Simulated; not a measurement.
The calculation used DFT PBE, scalar-relativistic, plane waves, PAW. All cells share a 420 eV cutoff and Γ-centred k meshes spaced about 0.3 Å⁻¹ or finer (0.25 for metals, 2π included). No spin polarisation.

All energies are static (0 K, no zero-point motion).

Compare these two cells of Ca5SnN, each relaxed at this level.

A.

Space group P4/m (No. 83). a = 6.875 Å, b = 6.875 Å, c = 4.703 Å, α = 90.00°, β = 90.00°, γ = 90.00°
```csv
atom,site,symmetry,x,y,z
Ca,4j,m..,0.6972,0.2033,0.0000
Ca,1b,4/m..,0.0000,0.0000,0.5000
Sn,1d,4/m..,0.5000,0.5000,0.5000
N,1a,4/m..,0.0000,0.0000,0.0000
```

B.

Space group P4/mmm (No. 123). a = 4.590 Å, b = 4.590 Å, c = 8.591 Å, α = 90.00°, β = 90.00°, γ = 90.00°
| atom | site | symmetry | x | y | z |
| --- | --- | --- | --- | --- | --- |
| Ca | 4i | 2mm. | 0.0000 | 0.5000 | 0.6761 |
| Ca | 1c | 4/mmm | 0.5000 | 0.5000 | 0.0000 |
| Sn | 1a | 4/mmm | 0.0000 | 0.0000 | 0.0000 |
| N | 1b | 4/mmm | 0.0000 | 0.0000 | 0.5000 |

Question: Which would you expect to be lower, and how large is the difference?

Answer: A is lower, by 34 meV/atom. A has space group P4/m (No. 83), 31.8 Å³/atom and no gap on its mesh; B has space group P4/mmm (No. 123), 25.9 Å³/atom and no gap. Counting Ca or Sn atoms around N (for each partner element, those within 1.25 times its shortest distance or 1.15 times the sum of covalent radii, where it is the nearest in units of that sum or under 1.3), A has N 6 and B has N 8. The lower one is the more open, so pressure narrows the difference. In A, around Ca on a site of symmetry m lie 1 N at 2.51 Å, 2 Sn at 3.40 Å and 6 Ca at 3.44–3.55 Å; around Sn lie 8 Ca at 3.40 Å; N has 2 Ca at 2.35 Å and 4 Ca at 2.51 Å; 1 more site not described. In B, Ca on a site of symmetry 2mm is surrounded by 2 N at 2.75 Å, 1 Ca at 3.03 Å, 4 Ca at 3.25 Å, 2 Ca at 3.61 Å and 2 Sn at 3.61 Å; Sn is surrounded by 4 Ca at 3.25 Å and 8 Ca at 3.61 Å; around N lie 8 Ca at 2.75 Å; 1 more site not described. Both come from trial cells of a structure search, whose lowest cell (Cm, 31.9 Å³/atom) lies 142 meV/atom below the lower of the two.

A magnetic state wasn't ruled out in cells without spin, among them P4/m, P4/mmm. Cells relaxed within their symmetry can be saddle points. Some candidate types were left out of the draw beforehand, so a known form may be missing.

Timing: 3 of the runs behind this (PBE cell relaxation; inputs of 7 atoms) took 1.9 to 7.2 min of wall time each, on one thread of Intel Xeon at 2.7 GHz. Launch command: `dft run input.yaml --threads 1 --pin off --max-ram 2560MiB --backend cpu --events-out ev --progress --plain --runs-dir out`. The hosts were shared with other jobs. The program was a development build.
